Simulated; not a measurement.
A sheet of BSbH$_{2}$ under strain

A free-standing layer, 4 atoms in a cell of 3.732 × 3.732 Å at 120° (chair type), 3.56 Å between its outer nuclei, built from a prototype, its stability not tested in these runs. The program: PBE+D3(BJ), PAW, 420 eV, 9×9×1 mesh. It is strained by x per cent equally along both axes, atoms relaxed; y is the tensile stress along x per length. The small cell can't ripple, as a free sheet would under compression.

```
x (%) y (N/m)
 -4.0    -4.15
 -2.0    -1.89
  0.0     0.00
  2.0     1.55
  4.0     2.79
  7.0        ?
```

Problem. Fit y = c1 x + c2 x² to the other rows, give the stiffness, and predict the missing row.

Solution. Least squares on the rows shown. y = 0.8660 x − 0.04250 x². The stiffness C11 + C12 is 100 c1 = 87 N/m. At x = 7.0 the fit asked for gives 3.98 N/m. The run gave 4.21 N/m, so the fit is 0.23 N/m too low, 2.8 % of the span of the series, against an rms of 0.009 N/m on the fitted rows. The row lies outside the fitted range. With a term in x³ added, a fit to the same known rows predicts 4.13 N/m, so most of the miss is curvature that the known rows already hold.

Wall times with 4 atoms in the input, where recorded: PBE+D3(BJ) cell relaxation, 38 s; PBE+D3(BJ) relaxation (5 runs), 37 to 45 s each. They ran on one thread (processor not recorded). This isn't a like-for-like benchmark. The program was a development build.
